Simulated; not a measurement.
## Structure optimisation: tantalum, A15

Computed with DFT, revPBE, plane waves (420 eV) with PAW, scalar-relativistic. (PAW data from PBE, frozen cores regenerated.)

k-point mesh 5×5×5, Fermi-Dirac smearing 0.1 eV, no spin polarisation. Cell and atoms relax.

Starting structure:

```
CELL_PARAMETERS angstrom
5.24763 0.00000 0.00000
0.00000 5.24763 0.00000
0.00000 0.00000 5.24763
ATOMIC_POSITIONS crystal
Ta 0.00000 0.00000 0.00000
Ta 0.50000 0.50000 0.50000
Ta 0.25000 0.00000 0.50000
Ta 0.75000 0.00000 0.50000
Ta 0.50000 0.25000 0.00000
Ta 0.50000 0.75000 0.00000
Ta 0.00000 0.50000 0.25000
Ta 0.00000 0.50000 0.75000
```

What cell does the relaxation end in?

Pm-3n with a = 5.331 Å; 18.94 Å³ per atom against 18.06 at the start (4.8 %).

How much energy does the relaxation gain?

26.0 meV per atom.

The revPBE relaxation behind this (8 atoms in its input) took 6 s (wall time) on 4 threads of Intel Xeon 6975P-C (Granite Rapids), with a peak memory of 0.62 GiB. The host was shared with other jobs. The program was a development build.
